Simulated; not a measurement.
Cs3Bi (BiF3 type), relaxed with r2SCAN, was run in a PAW code under altered settings. All numbers are computed, without spin polarisation but where a row says otherwise.

```yaml
crystal:
  lattice:
    - [0.00000, 4.68023, 4.68023]
    - [4.68023, 0.00000, 4.68023]
    - [4.68023, 4.68023, 0.00000]
  atoms:
    - { symbol: Cs, position: [0.25000, 0.25000, 0.25000] }
    - { symbol: Cs, position: [0.75000, 0.75000, 0.75000] }
    - { symbol: Cs, position: [0.50000, 0.50000, 0.50000] }
    - { symbol: Bi, position: [0.00000, 0.00000, 0.00000] }
```

The base run's other keys:
```yaml
kpoints:
  mp_grid: { grid: [2, 2, 2] }
hamiltonian:
  xc: hse06
scf:
  occupations: { method: fixed }
  n_extra_bands: 5
```

It takes 15 iterations with 4015 plane waves at 420 eV and 3 k points, and leaves a mean stress of +0.23 GPa. The gap over this mesh is 0.793 eV. It ran on 4 threads of Arm Neoverse V2, with other jobs on the host.

Outcomes, with energy and stress as changes against the base:
```
                                 setting    outcome  ΔF (meV/atom)  Δ mean stress (GPa)  gap on the mesh (eV)  iterations  wall time
               scf.exx.max_outer_iter: 1    refused              –                    –                     –           –      1.1 s
PBE hybrid, exx coeff 0.3, omega 0.5 1/Å  converged              –                 +0.1                 0.521          15      7.8 s
                      basis.ecutwfc: 900  converged           -0.6                  0.0                 0.793          14       23 s
```
A dash marks a value that wasn't obtained or can't be compared. Stress is positive in compression. The base took 7.7 s. The base's mesh is coarse for a hybrid, so its own values aren't converged.

- scf.exx.max_outer_iter: 1. It is rejected at once. Error: invalid value for `scf.exx.max_outer_iter`: an exchange loop that starts behind the semilocal warm-up accepts no state before cycle 2, and this deck runs one: type 2 or more, or drop the key
- PBE hybrid, exx coeff 0.3, omega 0.5 1/Å. That is 30 % exact exchange, screened with ω = 0.5 1/Å, against HSE06's 25 % screened at 0.208 1/Å. The mean stress moves by +0.1 GPa and the gap on the mesh by -0.272 eV (to 0.521). Totals of different functionals aren't comparable.

Within 1 meV an atom, 0.1 GPa and 0.005 eV of the base stay: basis.ecutwfc: 900.

Spin-orbit coupling is left out; in compounds of Pb, Bi, Tl or Hg it can lower a gap by up to about 1 eV, split its edges or invert the bands.

The stress of a hybrid is loosely converged in these runs.

The meshes of the hybrids are coarse, so their gaps aren't converged to the digits shown.
